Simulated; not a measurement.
An input:

```yaml
crystal:
  lattice:
    - [2.7936192999, 0.0, 0.0]
    - [-1.39680965, 2.4193452822, 0.0]
    - [0.0, 0.0, 4.5178818213]
  atoms:
    - { symbol: Ag, position: [0.3333333333, 0.6666666667, 0.25] }
    - { symbol: Ag, position: [0.6666666667, 0.3333333333, 0.75] }
hamiltonian:
  xc: r2scan
  pseudopotentials:
    kind: paw
    paw:
      Ag: "pseudopotentials/Ag.paw"
basis:
  ecutwfc: 500
  fft_grid_basis: typed
kpoints:
  mp_grid: { grid: [14, 14, 8], shift: [0, 0, 0] }
magnetization:
  spin_polarized: false
scf:
  occupations: { method: fermi_dirac, width: 0.1 }
  lower_state_search: "off"
output:
  stress: true
```

Terminal output

```
Engine: dft, x86_64-unknown-linux-gnu
Pseudopotentials: kind: paw
Pseudopotential: Ag, paw, valence charge 19, recommended cutoff 500 eV (meta_gga) 
Functional definition: r2SCAN
  parameter k0 = 0.174
  parameter k1 = 0.065
  parameter a1 = 4.9479
  exchange = r2scan_x(k0 = k0, k1 = k1, a1 = a1)
  correlation = r2scan_c
Crystal: 2 atoms, lattice volume = 30.535 Å³
Basis set: ecut = 500 eV, 785 PW (Γ), exchange–correlation on 96×96×144 points (64 copies of the dense FFT grid, shifted against one another)
Bands: 23, of which v1, the nominal top of the filled ones, is band 19 counted from 1 (18 counted from 0)
Symmetry: 24 space group operations
Space group: P63/mmc (ITA 194), of the structure as read, at distance tolerance 3.1e-5 Å
k-points: 120 of 1568
Non-local potential: Ag, projectors of the file, l = 0: 3, l = 1: 2, l = 2: 2, l = 3: 1
PAW form: soft (Blöchl's): semilocal exchange-correlation on the pseudo side does not see the compensation charge
PAW frozen core: Ag, regenerated for the run's functional (the file was generated under x = pbe(κ = 0.804, μ = 0.2195149727645171), c = pbe(β = 0.06672455060314922))
PAW one-centre angular grid: Ag, 590 points (default); XC on 160 Gauss nodes
Initial density: superposition of atomic densities (neutral atoms: chi_scale 0, normalization atom), corrected by the library's trained network
Initial wavefunctions: pseudopotential atomic-orbital guess
Functional: x = r2scan, c = r2scan; τ floored in thin density (d = 2e-4 eV/Å³)
SCF iter   1: F=-15207.665620 eV  HF=-15207.678173 eV  |F-HF|=1.26e-2  |Δ(HF+E_count)|=         —  Δρ=1.12e-2  dr2=3.30e-2  dr2_τ=1.85e-3  ethr=1.77e-3  ⟨swp⟩=4.4  Hψ=10670  notcnv=0
SCF iter   2: F=-15207.675652 eV  HF=-15207.676865 eV  |F-HF|=1.21e-3  |Δ(HF+E_count)|=   1.31e-3  Δρ=6.04e-3  dr2=7.96e-3  dr2_τ=8.44e-4  ethr=8.69e-5  ⟨swp⟩=1.7  Hψ=4803  notcnv=0
SCF iter   3: F=-15207.677095 eV  HF=-15207.677123 eV  |F-HF|=2.82e-5  |Δ(HF+E_count)|=   2.59e-4  Δρ=1.64e-3  dr2=6.87e-4  dr2_τ=4.04e-5  ethr=2.09e-5  ⟨swp⟩=2.1  Hψ=4566  notcnv=0
SCF iter   4: F=-15207.677255 eV  HF=-15207.677230 eV  |F-HF|=2.55e-5  |Δ(HF+E_count)|=   1.07e-4  Δρ=4.03e-4  dr2=2.33e-5  dr2_τ=3.03e-6  ethr=1.81e-6  ⟨swp⟩=2.0  Hψ=4505  notcnv=0
SCF iter   5: F=-15207.677259 eV  HF=-15207.677255 eV  |F-HF|=3.95e-6  |Δ(HF+E_count)|=   2.47e-5  Δρ=8.88e-5  dr2=2.23e-6  dr2_τ=1.05e-7  ethr=6.13e-8  ⟨swp⟩=2.4  Hψ=4757  notcnv=0
SCF iter   6: F=-15207.677260 eV  HF=-15207.677260 eV  |F-HF|=2.73e-7  |Δ(HF+E_count)|=   5.11e-6  Δρ=2.46e-5  dr2=1.06e-7  dr2_τ=3.21e-9  ethr=5.86e-9  ⟨swp⟩=2.0  Hψ=4104  notcnv=0
SCF iter   7: F=-15207.677260 eV  HF=-15207.677260 eV  |F-HF|=2.53e-8  |Δ(HF+E_count)|=   3.12e-7  Δρ=9.17e-6  dr2=2.23e-8  dr2_τ=5.95e-10  ethr=2.63e-10  ⟨swp⟩=4.0  Hψ=9076  notcnv=0
SCF 1 converged in 7 iterations: F = -15207.677260 eV  dr2 = 2.23e-8
SCF converged after 7 iterations
Free energy (F): -15207.677260 eV
Harris-Foulkes:  -15207.677260 eV  (|F-HF|=2.53e-8)
Internal energy: -15207.658881 eV  (E = F + TS)
E sigma→0 (E₀):  -15207.668070 eV
Entropy (-TS):   -0.018379 eV (-9.190 meV/atom)
Fermi energy:    19.983927 eV
--- Per-component energies (eV) ---
  E_band       = -420.885926
  E_kinetic    = 1060.441930
  E_local      = -4048.876449  (includes V_loc(G=0)·N_el)
  E_nonlocal   = 161.674196
  E_hartree    = 1875.402540
  E_xc         = -359.238141
  E_vxc        = -529.231537  (∫ρ·V_xc dr)
  E_paw        = -7844.254788  (= ΣΔE_a)
  E_vpaw       = -853.694132  (= ΣTr[D̂ρ^β])
  E_aug_tail   = 0.000121  (compensation charges beyond the density's cutoff)
  E_vtau       = 37.987746  (kinetic-family band-sum trace: ∫τ·v_τ [+ j·A + Jᵃ·Aᵃ] dr)
  E_ewald      = -6051.789667
  E_core_change = -1.018621  (= ΣΔE_core)
  E_smearing   = -0.018379  (= −TS)
  E_closure    = -0.000000  (closes the sum)
  Σ components = -15207.677260   (vs F -15207.677260, Δ=0.00e0)
--- Stress (GPa, compression-positive) ---
       18.136097       0.000000       0.000000
        0.000000      18.136097       0.000000
        0.000000       0.000000      19.918626
  P = ⅓ Tr σ = 18.7303 GPa (187.303 kbar)
```

Launched by

```sh
dft run input.yaml --threads 1 --pin off --max-ram 3584MiB --backend cpu --events-out ev --progress --plain --runs-dir out
```

On 1 thread of Intel(R) Xeon(R) Platinum 8259CL CPU @ 2.50GHz (Skylake/Cascade Lake) (shared host) this took about 11 s of wall time and 11 s of CPU time.
